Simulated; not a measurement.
# CuPb (P1) in the unnamed code: convergence with wavefunction cutoff

Aim: find how far wavefunction cutoff must go before the results for CuPb settle, at PBE. This setting moves, with any that are tied to it; all else stays.

Program: the unnamed code. These are calculated values, not measurements. Logs are shortened: lines on timing, memory, paths and dates and some standing lists are left out, and cuts for length are marked.

### Step 1. The cell of the first run

The typed cell holds 2 atoms: a = 3.515 Å, b = 3.515 Å, c = 3.429 Å, α = 90.00°, β = 90.00°, γ = 120.00°.

The cell was built by a generator and needn't be a form met in nature.

The cell isn't the ideal one: atoms moved at random, drawn with an rms of 0.05 Å.

### Step 2. With wavefunction cutoff 400 eV

File input.yaml:

```yaml
crystal:
  lattice:
    - [3.51468792, 0.0, 0.0]
    - [-1.75734396, 3.04380903, 0.0]
    - [0.0, 0.0, 3.42910115]
  atoms:
    - { symbol: Cu, position: [0.334641, 0.678786, -0.003614] }
    - { symbol: Pb, position: [0.651412, 0.324374, 0.502332] }
hamiltonian:
  xc: pbe
  pseudopotentials: { kind: paw, source: jth }
kpoints:
  mp_grid: { grid: [6, 6, 6] }
scf:
  occupations: { method: gaussian, width: 0.1 }
output:
  forces: true
  stress: true
  eigenvalues: true
basis:
  ecutwfc: "400 eV"
```

Potentials or basis: JTH PAW.

Command:

```bash
$ dft run input.yaml --threads 2 --pin off --max-ram 5632MiB --backend cpu --events-out ev --progress --plain --runs-dir out
```

Standard output:

```text
Warning: basis.ecutwfc = 400 eV is below the records' recommended 1800 eV, and the density's cutoff is lower with it unless basis.ecutrho_ratio is high enough to keep the records' density cutoff: compare with a run at a higher cutoff
Warning: the checks of this Cu dataset prove no rule for summing its radial tables, as where they were carried onto another mesh than they were made on, and Gregory's rule is taken, under which a leading mesh point left out moves its sums only by what lay on the interval it spanned. That does not make them correct, and they differ from Quantum ESPRESSO's on this file; a re-export a fraction of a mesh step off can move them. hamiltonian.pseudopotentials.radial_quadrature: simpson_from_first_knot sums it by `pw.x`'s rule; on a PAW file no value gives `pw.x`'s numbers. What more to know: hamiltonian.pseudopotentials.radial_quadrature, in the input reference
Warning: the checks of this Pb dataset prove no rule for summing its radial tables, as where they were carried onto another mesh than they were made on, and Gregory's rule is taken, under which a leading mesh point left out moves its sums only by what lay on the interval it spanned. That does not make them correct, and they differ from Quantum ESPRESSO's on this file; a re-export a fraction of a mesh step off can move them. hamiltonian.pseudopotentials.radial_quadrature: simpson_from_first_knot sums it by `pw.x`'s rule; on a PAW file no value gives `pw.x`'s numbers. What more to know: hamiltonian.pseudopotentials.radial_quadrature, in the input reference
Warning: RAYON_NUM_THREADS=2 ignored (pool sized by the plan → 2); use --threads N
Engine: dft, x86_64-unknown-linux-gnu
Pseudopotentials: kind: paw
Pseudopotential: Cu, paw, valence charge 19, recommended cutoff 1350 eV (normal), Cu.paw
Pseudopotential: Pb, paw, valence charge 14, recommended cutoff 1800 eV (normal), Pb.paw
Functional definition: PBE
  parameter kappa = 0.804
  parameter beta = 0.06672455060314922
  exchange = pbe_x(kappa = kappa, mu = beta*pi^2/3)
  correlation = pbe_c(beta = beta)
Crystal: 2 atoms, lattice volume = 36.685 Å³
Basis set: ecut = 400 eV, 671 PW (Γ), exchange–correlation on 48×48×48 points (8 copies of the dense FFT grid, shifted against one another)
Bands: 21, of which v1, the nominal top of the filled ones, is band 17 counted from 1 (16 counted from 0)
Symmetry: 1 space group operations
Space group: P1 (ITA 1), of the structure as read, at distance tolerance 3.3e-5 Å
k-points: 112 of 216 (time reversal used)
Non-local potential: Cu, projectors of the file, l = 0: 2, l = 1: 2, l = 2: 2
Non-local potential: Pb, projectors of the file, l = 0: 2, l = 1: 2, l = 2: 2
PAW form: soft (Blöchl's): semilocal exchange-correlation on the pseudo side does not see the compensation charge
PAW one-centre angular grid: Cu, 590 points (default); XC on 64 Gauss nodes
PAW one-centre angular grid: Pb, 590 points (default); XC on 64 Gauss nodes
Initial density: superposition of atomic densities (chi_scale 0.1, normalization cell, long waves kept (reshape's long-wave potential 0.00 eV rms))
Initial wavefunctions: pseudopotential atomic-orbital guess
Functional: x = pbe(κ = 0.804, μ = 0.2195149727645171), c = pbe(β = 0.06672455060314922)
SCF iter   1: F=—  HF=-18467.532407 eV  |F-HF|=—  |Δ(HF+E_count)|=         —  Δρ=4.48e-2  dr2=7.33e-1  ethr=3.10e-3  ⟨swp⟩=8.6  Hψ=15113  notcnv=0
preconditioner: auto → none  [insulator: Δε(μ)=0.213 eV  Ē_g=14.479 eV  σ=0.100 eV  W_gap=0.81  n_scr=8 (ndim 8)  ℏωp=30.7 eV  f_vac=0.000  D(μ)=0.27/eV (n_scr^D=0)  ε∞_Penn≈5.5]
SCF iter   2: F=—  HF=-18467.264954 eV  |F-HF|=—  |Δ(HF+E_count)|=   2.67e-1  Δρ=9.34e-3  dr2=2.25e-2  ethr=2.22e-3  ⟨swp⟩=3.0  Hψ=5479  notcnv=0  defer=40
SCF iter   3: F=—  HF=-18467.263530 eV  |F-HF|=—  |Δ(HF+E_count)|=   1.42e-3  Δρ=4.63e-3  dr2=5.29e-3  ethr=6.82e-5  ⟨swp⟩=2.1  Hψ=3184  notcnv=0  defer=40
SCF iter   4: F=—  HF=-18467.264041 eV  |F-HF|=—  |Δ(HF+E_count)|=   5.11e-4  Δρ=1.08e-3  dr2=2.86e-4  ethr=1.60e-5  ⟨swp⟩=2.0  Hψ=3151  notcnv=0  defer=40
SCF iter   5: F=—  HF=-18467.263945 eV  |F-HF|=—  |Δ(HF+E_count)|=   9.61e-5  Δρ=1.54e-4  dr2=6.07e-6  ethr=8.67e-7  ⟨swp⟩=2.9  Hψ=4689  notcnv=0  defer=40
SCF iter   6: F=—  HF=-18467.263917 eV  |F-HF|=—  |Δ(HF+E_count)|=   2.78e-5  Δρ=2.92e-5  dr2=2.05e-7  ethr=1.84e-8  ⟨swp⟩=2.1  Hψ=3734  notcnv=0  defer=40
SCF iter   7: F=-18467.263917 eV  HF=-18467.263917 eV  |F-HF|=1.96e-9  |Δ(HF+E_count)|=   1.00e-8  Δρ=2.53e-6  dr2=2.36e-9  ethr=3.03e-10  ⟨swp⟩=11.8  Hψ=14644  notcnv=0
SCF 1 converged in 7 iterations: F = -18467.263917 eV  dr2 = 2.36e-9
SCF converged after 7 iterations
Free energy (F): -18467.263917 eV
Harris-Foulkes:  -18467.263917 eV  (|F-HF|=1.96e-9)
Internal energy: -18467.260973 eV  (E = F + TS)
E sigma→0 (E₀):  -18467.262445 eV
Entropy (-TS):   -0.002944 eV (-1.472 meV/atom)
Fermi energy:    15.857979 eV
--- Per-component energies (eV) ---
  E_band       = -364.470190
  E_kinetic    = 439.052588
  E_local      = -4718.509148  (includes V_loc(G=0)·N_el)
  E_nonlocal   = -156.469270
  E_hartree    = 1910.604088
  E_xc         = -145.332812
  E_vxc        = -172.831904  (∫ρ·V_xc dr)
  E_paw        = -11528.156002  (= ΣΔE_a)
  E_vpaw       = 423.077616  (= ΣTr[D̂ρ^β])
  E_aug_tail   = 0.000271  (compensation charges beyond the density's cutoff)
  E_ewald      = -4268.450688
  E_smearing   = -0.002944  (= −TS)
  E_closure    = 0.000000  (closes the sum)
  Σ components = -18467.263917   (vs F -18467.263917, Δ=0.00e0)
--- Forces (eV/Å), atoms counted from 1 ---
  atom   1  Cu    -0.08430974    -0.33141690     0.14776504
  atom   2  Pb     0.08431075     0.33142279    -0.14777217
  max |Σ_I F_I| component: 7.13e-6 eV/Å
--- Stress (GPa, compression-positive) ---
       16.647828      -0.556891      -0.036442
       -0.556891      20.103515      -0.142944
       -0.036442      -0.142944      22.361100
  P = ⅓ Tr σ = 19.7041 GPa (197.041 kbar)
--- Band table (eV; the first three rows and the last of 112) ---
  k-point 0: bands = ["-97.4501", "-54.8701", "-54.8120", "-54.7857", "-1.6478", "-1.4602", "-1.4589", "-1.3064", "-1.2773", "3.0975", "11.9247", "12.0543", "12.0768", "12.4188", "12.4299", "16.9444", "20.2541", "20.5774", "20.5958", "24.2340", "24.4068"]
  k-point 1: bands = ["-97.4498", "-54.8703", "-54.8118", "-54.7854", "-1.5689", "-1.4601", "-1.4590", "-1.3343", "-1.3073", "3.4630", "11.8109", "12.1086", "12.1139", "12.4085", "12.4203", "14.4342", "20.6847", "20.9580", "22.9761", "24.3699", "24.6495"]
  k-point 2: bands = ["-97.4500", "-54.8713", "-54.8120", "-54.7857", "-1.4606", "-1.4598", "-1.4153", "-1.3905", "-1.3674", "4.5059", "10.3171", "12.1696", "12.2323", "12.3919", "12.3991", "12.7543", "21.8142", "21.9042", "24.0769", "24.5878", "24.8925"]
  k-point 111: bands = ["-97.4497", "-54.8709", "-54.8133", "-54.7870", "-1.5952", "-1.5397", "-1.4397", "-1.1916", "-1.1094", "7.8055", "11.0592", "11.4745", "11.8735", "12.6049", "12.6372", "13.2030", "14.1879", "15.8478", "20.3494", "22.5022", "23.0556"]
```

Wall time 1.1 s (2 threads of AMD EPYC 9R45 (Zen 5), shared host); peak memory 0.38 GiB.

What came out:

```yaml
Free_energy: -18467.2639 eV
Pressure: 19.7 GPa
Largest_force: 0.373 eV/Å
Band_gap_on_the_k_mesh: none (metal or under the smearing width)
```

### Step 3. With wavefunction cutoff 500 eV

Edit input.yaml of step 2 so:

```diff
@@ -20,2 +20,2 @@
 basis:
-  ecutwfc: "400 eV"
+  ecutwfc: "500 eV"
```

Potentials or basis: JTH PAW.

Command:

```bash
$ dft run input.yaml --threads 2 --pin off --max-ram 5632MiB --backend cpu --events-out ev --progress --plain --runs-dir out
```

Wall time 1.5 s (2 threads of AMD EPYC 9R45 (Zen 5), shared host); peak memory 0.42 GiB.

Results:

```
Free energy            : -18467.5331 eV
Pressure               : 19.6 GPa
Largest force          : 0.368 eV/Å
Band gap on the k mesh : none (metal or under the smearing width)
```

### Step 4. With wavefunction cutoff 600 eV

Edit input.yaml of step 3 so:

```diff
@@ -20,2 +20,2 @@
 basis:
-  ecutwfc: "500 eV"
+  ecutwfc: "600 eV"
```

Command:

```bash
$ dft run input.yaml --threads 2 --pin off --max-ram 5632MiB --backend cpu --events-out ev --progress --plain --runs-dir out
```

Run time: 1.9 s. Hardware: 2 threads of AMD EPYC 9R45 (Zen 5), shared host; peak memory 0.45 GiB.

Results:

```
Free energy            : -18467.6547 eV
Pressure               : 19.6 GPa
Largest force          : 0.369 eV/Å
Band gap on the k mesh : none (metal or under the smearing width)
```

### Step 5. With wavefunction cutoff 700 eV

Edit input.yaml of step 4 so:

```diff
@@ -20,2 +20,2 @@
 basis:
-  ecutwfc: "600 eV"
+  ecutwfc: "700 eV"
```

Command:

```bash
$ dft run input.yaml --threads 2 --pin off --max-ram 5632MiB --backend cpu --events-out ev --progress --plain --runs-dir out
```

Run time: 2.2 s. Hardware: 2 threads of AMD EPYC 9R45 (Zen 5), shared host; peak memory 0.47 GiB.

What came out:

| Property | Result |
| --- | --- |
| Free energy | -18467.6742 eV |
| Pressure | 19.6 GPa |
| Largest force | 0.369 eV/Å |
| Band gap on the k mesh | none (metal or under the smearing width) |

### Step 6. With wavefunction cutoff 850 eV

Edit input.yaml of step 5 so:

```diff
@@ -20,2 +20,2 @@
 basis:
-  ecutwfc: "700 eV"
+  ecutwfc: "850 eV"
```

Potentials or basis: JTH PAW.

Command:

```bash
$ dft run input.yaml --threads 2 --pin off --max-ram 5632MiB --backend cpu --events-out ev --progress --plain --runs-dir out
```

Run time: 3 s. Hardware: 2 threads of AMD EPYC 9R45 (Zen 5), shared host; peak memory 0.56 GiB.

Results (log left out):

- Free energy: -18467.6984 eV
- Pressure: 19.6 GPa
- Largest force: 0.369 eV/Å
- Band gap on the k mesh: none (metal or under the smearing width)

### Step 7. With wavefunction cutoff 1000 eV

Edit input.yaml of step 6 so:

```diff
@@ -20,2 +20,2 @@
 basis:
-  ecutwfc: "850 eV"
+  ecutwfc: "1000 eV"
```

Command:

```bash
$ dft run input.yaml --threads 2 --pin off --max-ram 5632MiB --backend cpu --events-out ev --progress --plain --runs-dir out
```

Run time: 3.5 s. Hardware: 2 threads of AMD EPYC 9R45 (Zen 5), shared host; peak memory 0.61 GiB.

It converged, with:

* Free energy: -18467.7079 eV
* Pressure: 19.6 GPa
* Largest force: 0.369 eV/Å
* Band gap on the k mesh: none (metal or under the smearing width)

### Step 8. With wavefunction cutoff 1200 eV

Edit input.yaml of step 7 so:

```diff
@@ -20,2 +20,2 @@
 basis:
-  ecutwfc: "1000 eV"
+  ecutwfc: "1200 eV"
```

Command:

```bash
$ dft run input.yaml --threads 2 --pin off --max-ram 5632MiB --backend cpu --events-out ev --progress --plain --runs-dir out
```

It took 4.5 s on 2 threads of AMD EPYC 9R45 (Zen 5), shared host; peak memory 0.7 GiB.

It converged, with:

* Free energy: -18467.7129 eV
* Pressure: 19.6 GPa
* Largest force: 0.369 eV/Å
* Band gap on the k mesh: none (metal or under the smearing width)

### Step 9. With wavefunction cutoff 1400 eV

Edit input.yaml of step 8 so:

```diff
@@ -20,2 +20,2 @@
 basis:
-  ecutwfc: "1200 eV"
+  ecutwfc: "1400 eV"
```

Potentials or basis: JTH PAW.

Command:

```bash
$ dft run input.yaml --threads 2 --pin off --max-ram 5632MiB --backend cpu --events-out ev --progress --plain --runs-dir out
```

Run time: 5.3 s. Hardware: 2 threads of AMD EPYC 9R45 (Zen 5), shared host; peak memory 0.73 GiB.

It converged, with:

| Quantity | Value |
| --- | --- |
| Free energy | -18467.7155 eV |
| Pressure | 19.6 GPa |
| Largest force | 0.369 eV/Å |
| Band gap on the k mesh | none (metal or under the smearing width) |

### Step 10. With wavefunction cutoff 1700 eV

Edit input.yaml of step 9 so:

```diff
@@ -20,2 +20,2 @@
 basis:
-  ecutwfc: "1400 eV"
+  ecutwfc: "1700 eV"
```

Command:

```bash
$ dft run input.yaml --threads 2 --pin off --max-ram 5632MiB --backend cpu --events-out ev --progress --plain --runs-dir out
```

It took 6.6 s on 2 threads of AMD EPYC 9R45 (Zen 5), shared host; peak memory 0.86 GiB.

It converged, with:

* Free energy: -18467.7167 eV
* Pressure: 19.6 GPa
* Largest force: 0.369 eV/Å
* Band gap on the k mesh: none (metal or under the smearing width)

### Step 11. Summary

| wavefunction cutoff | energy less the tightest run, at zero smearing (meV/atom) | pressure (GPa) | largest force (eV/Å) | SCF cycles | CPU time (s) | peak memory (GiB) |
| --- | --- | --- | --- | --- | --- | --- |
| 400 eV | 226.39 | 19.70 | 0.373 | 7 | 2.1 | 0.38 |
| 500 eV | 91.84 | 19.64 | 0.368 | 7 | 2.9 | 0.42 |
| 600 eV | 31.03 | 19.65 | 0.369 | 7 | 3.6 | 0.45 |
| 700 eV | 21.26 | 19.64 | 0.369 | 7 | 4.3 | 0.47 |
| 850 eV | 9.15 | 19.65 | 0.369 | 7 | 5.8 | 0.56 |
| 1000 eV | 4.40 | 19.64 | 0.369 | 7 | 7 | 0.61 |
| 1200 eV | 1.91 | 19.64 | 0.369 | 7 | 8.9 | 0.7 |
| 1400 eV | 0.62 | 19.64 | 0.369 | 7 | 10 | 0.73 |
| 1700 eV | 0.00 | 19.63 | 0.369 | 7 | 13 | 0.86 |

Against the tightest run, the energy stays within 1 meV/atom from 1400 eV on; the pressure stays within 0.1 GPa from 400 eV on; the largest force stays within 0.005 eV/Å from 400 eV on. The tightest run that finished is the yardstick and may itself not be fully converged.

Caveats: the cutoff lies under the one recommended for these potentials.
